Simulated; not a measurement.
## 5 guesses for La₂Hf₂O and where they end

Method: DFT PBE, scalar-relativistic, plane waves, PAW. Settings: cutoff 420 eV, Γ-centred meshes spaced at most about 0.3 Å⁻¹, and about 0.25 Å⁻¹ or finer for metals (2π included), Gaussian smearing. No spin polarisation in the final relaxations.

Each guess was relaxed in cell and atoms at zero pressure, within the symmetry of its start. These are static total energies at zero pressure. Coordination counts Hf or La atoms around O (for each partner element, those within 1.25 times its shortest distance or 1.15 times the sum of covalent radii, where it is the nearest in units of that sum or under 1.3).

| guess | made from | start group | V start (Å³/atom) | end group | V end (Å³/atom) | coordination at the end | gap on mesh (eV) | E over the lowest end (meV/atom) |
| --- | --- | --- | --- | --- | --- | --- | --- | --- |
| 1 | random cell | P4/mmm | 23.2 | P4/mmm | 22.3 | O 6 | 0 | 0 |
| 2 | Ho2SeO2 type | P-3m1 | 19.6 | P-3m1 | 24.0 | O 6 | 0 | 7 |
| 3 | random cell | I4/mmm | 23.5 | I4/mmm | 30.5 | O 2 | 0 | 1213 |
| 4 | Tm2Ni2Pb type | Cmmm | 22.2 | ? | ? | ? | ? | ? |
| 5 | random cell | I4/mmm | 22.8 | I4/mmm | 28.2 | O 4 | 0 | 805 |

Guess 4 as it starts:

```cif
data_structure
_symmetry_space_group_name_H-M 'P 1'
_symmetry_Int_Tables_number 1
_cell_length_a 7.5307
_cell_length_b 7.5307
_cell_length_c 3.7281
_cell_angle_alpha 90.000
_cell_angle_beta 90.000
_cell_angle_gamma 148.387
_cell_volume 110.83
loop_
_atom_site_label
_atom_site_type_symbol
_atom_site_fract_x
_atom_site_fract_y
_atom_site_fract_z
_atom_site_occupancy
La1 La 0.64134 0.35866 0.50000 1
La2 La 0.35866 0.64134 0.50000 1
Hf1 Hf 0.79899 0.20101 0.00000 1
Hf2 Hf 0.20101 0.79899 0.00000 1
O1 O 0.00000 0.00000 0.00000 1
```

Q: Fill in the missing row: what does this guess relax into, and where does it rank?

A: It ends in space group Cmmm (No. 65), with a = 4.866 Å, b = 12.072 Å, c = 4.935 Å, 29.0 Å³/atom and no gap. It lies 0.31 eV/atom over the lowest end, above guess 2 and below guess 5. Counting Hf or La atoms around O, this end has O 2 and the lowest (guess 1) has O 6.

```
La Hf O
1.0
     2.43317   -6.03589    0.00000
     2.43317    6.03589    0.00000
     0.00000    0.00000    4.93513
La Hf O
2 2 1
Direct
  0.64730 0.35270 0.50000
  0.35270 0.64730 0.50000
  0.83503 0.16497 0.00000
  0.16497 0.83503 0.00000
  0.00000 0.00000 0.00000
```

Formation energies are uncorrected and refer to the elements' standard structures at the same level (O₂ as a molecule).

Q: Is the lowest end bound against the elements?

A: Yes: its formation energy is −0.83 eV/atom. Whether it is stable depends on the other phases of the system, which aren't compared here.

For metals, differences of a few meV/atom aren't resolved. Spin–orbit coupling, which can matter for Hf, is left out. A magnetic state wasn't ruled out in cells without spin, among them I4/mmm at 28.2 Å³/atom, I4/mmm at 30.5 Å³/atom. Cells relaxed within their symmetry can be saddle points. A lower structure may well exist outside this small set. Some structure types and database cells were kept out of the candidates from the start, so a known form may be missing.

The two lowest ends are effectively degenerate, and both place oxygen in sixfold metal coordination. This suits a small, strongly electronegative anion in an electron-rich metal host: it gains polar bonds to many neighbours, while the compact packing probably also preserves metal–metal d bonding. The more open ends lie far higher, but neither coordination nor volume alone sets the order. Guess 4, with twofold oxygen and the larger volume, lies well below the fourfold guess 5. Its linear Hf–O–Hf bridges may recover part of the lost bonding, as may a better metal framework.

The absence of a gap follows from electron counting, since one oxide ion takes up only a small share of the La and Hf valence electrons and the rest stay in metal d bands. The negative formation energy therefore probably reflects metal–oxygen bonding rather than an affinity between La and Hf, which hardly mix. Given the great stability of La₂O₃, separation into that oxide and the two metals seems likely.

Cost: 5 of the runs behind this (PBE cell relaxation; inputs of 5 atoms) needed 81 s to 3.4 min of wall time each (median 86 s), on one thread of Intel Xeon at 2.6 GHz (Ice Lake). Launch command: `dft run input.yaml --threads 1 --pin off --max-ram 2560MiB --backend cpu --events-out ev --progress --plain --runs-dir out`. The machines were shared, so the times are rough. The program was a development build.
